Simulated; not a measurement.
System: YbCu$_{4}$Pd (parent space group No. 216, strained and rattled), 6 atoms in the cell.

```xyz
6
Lattice="-0.1170 3.5199 3.4780 3.4526 -0.0435 3.4044 3.4682 3.4618 -0.0590" Properties=species:S:1:pos:R:3 pbc="T T T"
Yb    4.8294    4.4269    2.9159
Cu    3.8331    3.6229    5.6597
Cu    3.9382    1.8069    3.8527
Cu    5.6842    5.2803    5.6844
Cu    2.1132    3.5152    3.9401
Pd    3.1216    2.7545    1.3550
```

All numbers below come from PBE, plane waves, PAW datasets (generated soft set 1).

Cutoff 420 eV; k-mesh 3×3×3 Γ-centred; Fermi–Dirac smearing of 0.15 eV; no spin polarisation; no spin–orbit coupling.

As given, the pressure is 5.04 GPa.

```json
{"atom": "Yb1", "Fx (eV/Å)": "-0.168", "Fy (eV/Å)": "0.014", "Fz (eV/Å)": "0.812"}
{"atom": "Cu2", "Fx (eV/Å)": "0.379", "Fy (eV/Å)": "-0.208", "Fz (eV/Å)": "-0.387"}
{"atom": "Cu3", "Fx (eV/Å)": "0.038", "Fy (eV/Å)": "0.305", "Fz (eV/Å)": "0.270"}
{"atom": "Cu4", "Fx (eV/Å)": "-0.321", "Fy (eV/Å)": "-0.144", "Fz (eV/Å)": "-0.228"}
{"atom": "Cu5", "Fx (eV/Å)": "0.196", "Fy (eV/Å)": "0.227", "Fz (eV/Å)": "-0.182"}
{"atom": "Pd6", "Fx (eV/Å)": "-0.124", "Fy (eV/Å)": "-0.195", "Fz (eV/Å)": "-0.285"}
```

Task: The cell is scaled to 98 % of its volume at fixed fractional coordinates. What happens?

Result: The pressure increases by 2.76 GPa to 7.80 GPa, a clamped-ion bulk modulus of about 137 GPa at this volume, and the free energy changes by +11.4 meV/atom.

```tsv
atom	Fx (eV/Å)	Fy (eV/Å)	Fz (eV/Å)
Yb1	-0.180	0.019	0.865
Cu2	0.408	-0.215	-0.426
Cu3	0.047	0.333	0.301
Cu4	-0.337	-0.161	-0.242
Cu5	0.202	0.239	-0.189
Pd6	-0.140	-0.215	-0.310
```

The stress includes the program's correction for the finite plane-wave basis.

The k-mesh is coarse, so these values belong to this mesh and can lie far from the converged ones. The open f shell is treated without spin here, so this is a model state and not the ground state.
